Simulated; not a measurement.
Two states of FeO

```xyz
4
Lattice="4.3895 2.1947 2.1947 2.1947 4.3895 2.1947 2.1947 2.1947 4.3895" Properties=species:S:1:pos:R:3 pbc="T T T"
Fe    0.0000    0.0000    0.0000
Fe    4.3895    4.3895    4.3895
O     2.1947    2.1947    2.1947
O     6.5842    6.5842    6.5842
```

Method: PBE, with U_eff = 4.18 eV on atom 1 d, U_eff = 4.18 eV on atom 2 d (all-electron-ortho-atomic projectors); PAW, plane waves to 420 eV, 7×7×7 Γ-centred mesh, fermi-dirac occupations (width 0.0541 eV), atoms fixed.

State A: Fe1 up, Fe2 up (collinear spin). State B: Fe1 up, Fe2 down (collinear spin).

Q: Which state is lower, and how do they differ?

A: State B is lower by 21.4 meV an atom at zero smearing.

```
state  free energy (meV/atom)  largest moment in a small sphere (μB)  net moment (μB/cell)  gap on mesh (eV)  pressure (GPa)  largest force (eV/Å)
    A                    21.4                                   3.51                  8.00              0.81             2.3                  0.31
    B                     0.0                                   3.46                  0.00              1.70             1.1                  0.27
```

Origin: a known structure type with other elements, at an estimated volume, so it need not be a known compound. Caveats: gaps of Fe, Co and Ni magnets come out low on these datasets; the state breaks the symmetry of the cell; an odd or shifted mesh can miss the band edges, so this level's true gap may be smaller.

Time and hardware: of two timed runs behind this (inputs of 4 atoms), the shorter took 80 s of wall time and the longer 91 s, on one thread (processor not recorded). The program was a development build.
